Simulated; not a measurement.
A crystal relaxed with r2SCAN has space group Pmn2_1 (No. 31) and a = 4.095 Å, b = 8.208 Å, c = 5.758 Å.

```tsv
atom	site	x	y	z
P	2a	0.0000	0.3888	0.9986
Ga	2a	0.5000	0.3930	0.2260
Xx	2a	0.0000	0.8664	0.9992
Ga	2a	0.5000	0.8527	0.2762
```

r2SCAN gives an indirect gap of 0.65 eV, from Y to Γ; the least direct gap is 0.69 eV at Γ. A second conduction valley, at Z, lies only 5 meV higher, so their order isn't settled. HSE06 gives an indirect gap of 1.03 eV, from Y to Γ; the least direct gap is 1.07 eV at Γ. A second conduction valley, at Z, lies only 10 meV higher, so their order isn't settled. Meshes: r2SCAN 6×4×4, HSE06 4×2×4.

Question: Which element is Xx?
A. As
B. Sb
C. Bi
D. V

Answer: B. Xx is Sb: Ga₂SbP as one 8-atom ordering (Pmn2_1) on the zincblende lattice. P has 4 Ga at 2.36–2.43 Å; Ga has 3 P at 2.38–2.43 Å and 1 Sb at 2.65 Å; Sb has 4 Ga at 2.60–2.65 Å; Ga has 1 P at 2.36 Å and 3 Sb at 2.60–2.64 Å.

No spin polarisation. The prototype was imposed, so other structures may be more stable.

No spin-orbit coupling is included; it can move band edges with weight on the heavy atoms by tenths of an eV.

The meshes of the hybrids are coarse, so their gaps aren't converged to the digits shown.

Timing: 6 timed runs behind this (inputs of 8 atoms) needed 28 s to 2.3 min of wall time each (median 95 s), on 2 threads of AMD EPYC 7R13 (Zen 3), plus one NVIDIA H100 GPU for 2 of the runs. Among them: r2SCAN single point, 28 s on 2 threads; r2SCAN relaxation, 2.3 min on 2 threads. This isn't a like-for-like benchmark. The hosts were shared, and the program was a development build.
